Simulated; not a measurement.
An ordered 8-atom cell of Ga3BSb4 on the zincblende lattice (P-43m): a relaxation of cell and atoms (PBE). The start is a rough guess from atomic radii.

```yaml
crystal:
  lattice:
    - [5.7702117954, 0.0, 0.0]
    - [0.0, 5.7702117954, 0.0]
    - [0.0, 0.0, 5.7702117954]
  atoms:
    - { symbol: B, position: [0.0, 0.0, 0.0] }
    - { symbol: Sb, position: [0.25, 0.25, 0.25] }
    - { symbol: Ga, position: [0.5, 0.5, 0.0] }
    - { symbol: Sb, position: [0.75, 0.75, 0.25] }
    - { symbol: Ga, position: [0.5, 0.0, 0.5] }
    - { symbol: Sb, position: [0.75, 0.25, 0.75] }
    - { symbol: Ga, position: [0.0, 0.5, 0.5] }
    - { symbol: Sb, position: [0.25, 0.75, 0.75] }
kpoints:
  mp_grid: { grid: [4, 4, 4] }
hamiltonian:
  xc: pbe
scf:
  occupations: { method: fermi_dirac, width: 0.02 }
relax:
  f_tol: 0.005
  cell: {}
```

The trajectory has 6 recorded frames, each with positions in Å and forces in eV/Å. Some frames, the last among them, repeat a geometry solved again on a basis re-selected at its cell; pressure is positive in compression.

Step 1: energy 0.0 meV/atom from step 1, largest force component 1.394 eV/Å, pressure +9.07 GPa
```xyz
8
Lattice="5.7702 0.0000 0.0000 0.0000 5.7702 0.0000 0.0000 0.0000 5.7702" Properties=species:S:1:pos:R:3:forces:R:3 pbc="T T T"
B     0.0000    0.0000    0.0000    0.0000    0.0000    0.0000
Sb    1.4426    1.4426    1.4426   -1.3936   -1.3936   -1.3936
Ga    2.8851    2.8851    0.0000    0.0000    0.0000    0.0000
Sb    4.3277    4.3277    1.4426    1.3936    1.3936   -1.3936
Ga    2.8851    0.0000    2.8851    0.0000    0.0000    0.0000
Sb    4.3277    1.4426    4.3277    1.3936   -1.3936    1.3936
Ga    0.0000    2.8851    2.8851    0.0000    0.0000    0.0000
Sb    1.4426    4.3277    4.3277   -1.3936    1.3936    1.3936
```

Step 2: energy -176.2 meV/atom from step 1, largest force component 0.057 eV/Å, pressure +2.39 GPa
```xyz
8
Lattice="5.8966 0.0000 0.0000 0.0000 5.8966 0.0000 0.0000 0.0000 5.8966" Properties=species:S:1:pos:R:3:forces:R:3 pbc="T T T"
B     0.0000    0.0000    0.0000    0.0000    0.0000    0.0000
Sb    1.3591    1.3591    1.3591   -0.0565   -0.0565   -0.0565
Ga    2.9483    2.9483    0.0000    0.0000    0.0000    0.0000
Sb    4.5375    4.5375    1.3591    0.0565    0.0565   -0.0565
Ga    2.9483    0.0000    2.9483    0.0000    0.0000    0.0000
Sb    4.5375    1.3591    4.5375    0.0565   -0.0565    0.0565
Ga    0.0000    2.9483    2.9483    0.0000    0.0000    0.0000
Sb    1.3591    4.5375    4.5375   -0.0565    0.0565    0.0565
```

Step 3: energy -183.4 meV/atom from step 1, largest force component 0.049 eV/Å, pressure +0.47 GPa
```xyz
8
Lattice="5.9613 0.0000 0.0000 0.0000 5.9613 0.0000 0.0000 0.0000 5.9613" Properties=species:S:1:pos:R:3:forces:R:3 pbc="T T T"
B     0.0000    0.0000    0.0000    0.0000    0.0000    0.0000
Sb    1.3734    1.3734    1.3734   -0.0488   -0.0488   -0.0488
Ga    2.9807    2.9807    0.0000    0.0000    0.0000    0.0000
Sb    4.5879    4.5879    1.3734    0.0488    0.0488   -0.0488
Ga    2.9807    0.0000    2.9807    0.0000    0.0000    0.0000
Sb    4.5879    1.3734    4.5879    0.0488   -0.0488    0.0488
Ga    0.0000    2.9807    2.9807    0.0000    0.0000    0.0000
Sb    1.3734    4.5879    4.5879   -0.0488    0.0488    0.0488
```

Step 4: energy -183.9 meV/atom from step 1, largest force component 0.009 eV/Å, pressure +0.02 GPa
```xyz
8
Lattice="5.9802 0.0000 0.0000 0.0000 5.9802 0.0000 0.0000 0.0000 5.9802" Properties=species:S:1:pos:R:3:forces:R:3 pbc="T T T"
B     0.0000    0.0000    0.0000    0.0000    0.0000    0.0000
Sb    1.3722    1.3722    1.3722    0.0087    0.0087    0.0087
Ga    2.9901    2.9901    0.0000    0.0000    0.0000    0.0000
Sb    4.6080    4.6080    1.3722   -0.0087   -0.0087    0.0087
Ga    2.9901    0.0000    2.9901    0.0000    0.0000    0.0000
Sb    4.6080    1.3722    4.6080   -0.0087    0.0087   -0.0087
Ga    0.0000    2.9901    2.9901    0.0000    0.0000    0.0000
Sb    1.3722    4.6080    4.6080    0.0087   -0.0087   -0.0087
```

Step 5: energy -183.9 meV/atom from step 1, largest force component 0.000 eV/Å, pressure 0.00 GPa
```xyz
8
Lattice="5.9808 0.0000 0.0000 0.0000 5.9808 0.0000 0.0000 0.0000 5.9808" Properties=species:S:1:pos:R:3:forces:R:3 pbc="T T T"
B     0.0000    0.0000    0.0000    0.0000    0.0000    0.0000
Sb    1.3731    1.3731    1.3731    0.0001    0.0001    0.0001
Ga    2.9904    2.9904    0.0000    0.0000    0.0000    0.0000
Sb    4.6077    4.6077    1.3731   -0.0001   -0.0001    0.0001
Ga    2.9904    0.0000    2.9904    0.0000    0.0000    0.0000
Sb    4.6077    1.3731    4.6077   -0.0001    0.0001   -0.0001
Ga    0.0000    2.9904    2.9904    0.0000    0.0000    0.0000
Sb    1.3731    4.6077    4.6077    0.0001   -0.0001   -0.0001
```

Step 6: energy -184.7 meV/atom from step 1, largest force component 0.000 eV/Å, pressure 0.00 GPa
```xyz
8
Lattice="5.9808 0.0000 0.0000 0.0000 5.9808 0.0000 0.0000 0.0000 5.9808" Properties=species:S:1:pos:R:3:forces:R:3 pbc="T T T"
B     0.0000    0.0000    0.0000    0.0000    0.0000    0.0000
Sb    1.3731    1.3731    1.3731    0.0000    0.0000    0.0000
Ga    2.9904    2.9904    0.0000    0.0000    0.0000    0.0000
Sb    4.6077    4.6077    1.3731    0.0000    0.0000    0.0000
Ga    2.9904    0.0000    2.9904    0.0000    0.0000    0.0000
Sb    4.6077    1.3731    4.6077    0.0000    0.0000    0.0000
Ga    0.0000    2.9904    2.9904    0.0000    0.0000    0.0000
Sb    1.3731    4.6077    4.6077    0.0000    0.0000    0.0000
```

The walk took 5 steps, besides SCFs solved again on a fresh basis, and changed the volume by +11.4 %. The last SCF, on a fresh basis, lies 185 meV an atom below the first. Final cell: the symmetry is P-43m (No. 215, cubic); conventional cell a = 5.981 Å, 26.74 Å³ an atom. B has 4 Sb at 2.38 Å; Sb has 1 B at 2.38 Å and 3 Ga at 2.67 Å; Ga has 4 Sb at 2.67 Å.

Run as `dft run input.yaml --threads 4 --pin off --max-ram 6451MiB --backend cpu --events-out ev --progress --plain --runs-dir out`. Wall time 17 s on 4 threads of Arm Neoverse V1, on a shared host, load about 0.3 per core; peak host memory 0.62 GiB.

Values at 0 K without nuclear motion; spin polarisation is off, and the phase may be a hypothetical one.
